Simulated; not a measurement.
Theory: DFT PBE, scalar-relativistic, plane waves, PAW. Settings: cutoff 420 eV, Γ-centred meshes spaced at most about 0.3 Å⁻¹, and about 0.25 Å⁻¹ or finer for metals (2π included), Gaussian smearing. No spin polarisation.

Each guess is relaxed in cell and atoms at zero pressure, on a coarse mesh first where it starts far from rest and then on a converged one. The steps can't lower the symmetry of the start, but it can rise. Energies are static (0 K, no zero-point motion).

Two unrelaxed guesses for NaSr₂Sn₃:

A.

```
CELL_PARAMETERS angstrom
4.80129 0.00000 0.00000
-2.40064 4.15804 0.00000
0.00000 0.00000 8.14185
ATOMIC_POSITIONS crystal
Na 0.00000 0.00000 0.50000
Sr 0.33333 0.66667 0.80057
Sr 0.66667 0.33333 0.19943
Sn 0.33333 0.66667 0.14550
Sn 0.66667 0.33333 0.85450
Sn 0.00000 0.00000 0.00000
```

B.

```
CELL_PARAMETERS angstrom
6.81367 0.00000 0.00000
-3.40684 5.90081 0.00000
0.00000 0.00000 3.83031
ATOMIC_POSITIONS crystal
Na 0.00000 0.00000 0.00000
Sr 0.33333 0.66667 0.00000
Sr 0.66667 0.33333 0.00000
Sn 0.50000 0.00000 0.50000
Sn 0.50000 0.50000 0.50000
Sn 0.00000 0.50000 0.50000
```

**Question.** Which guess leads to the lower structure, and by how much?

**Answer.** A ends lower, by 186 meV/atom. A: P-3m1 at 27.1 Å³/atom → P-3m1 at 31.6 Å³/atom; B: P6/mmm at 25.7 Å³/atom → P6/mmm at 37.1 Å³/atom. Counting all near atoms (those within 1.25 times the shortest distance at each site; a plus sign parts nearer from farther groups), the end of A has Na 8+6, Sr 8+6, Sn 8+6 and the end of B has Na 6+12, Sr 6+6, Sn 8. End of A. Conventional cell: a = 5.616 Å, c = 6.935 Å. Na has 8 Sn at 3.43–3.47 Å and 6 Sr at 3.94 Å; Sr has 8 Sn at 3.37–3.56 Å, 3 Na at 3.94 Å and 3 Sr at 4.07 Å; around Sn on a site of symmetry 3m lie 5 Sr at 3.37–3.56 Å, 3 Na at 3.43 Å and 6 Sn at 3.95–4.00 Å; 1 more site not described. End of B. Conventional cell: a = 6.814 Å, c = 5.535 Å. Around Na lie 6 Sr at 3.93 Å and 12 Sn at 4.39 Å; Sr is surrounded by 6 Sn at 3.40 Å, 3 Sr at 3.93 Å and 3 Na at 3.93 Å; Sn has 4 Sr at 3.40 Å, 4 Sn at 3.41 Å and 4 Na at 4.39 Å.

Ends held by symmetry can be saddle points. Neither end is the lowest form computed: that has space group R-3m (No. 166) and lies 27 meV/atom below the better end. Some candidate types were left out of the draw beforehand, so a known form may be missing.
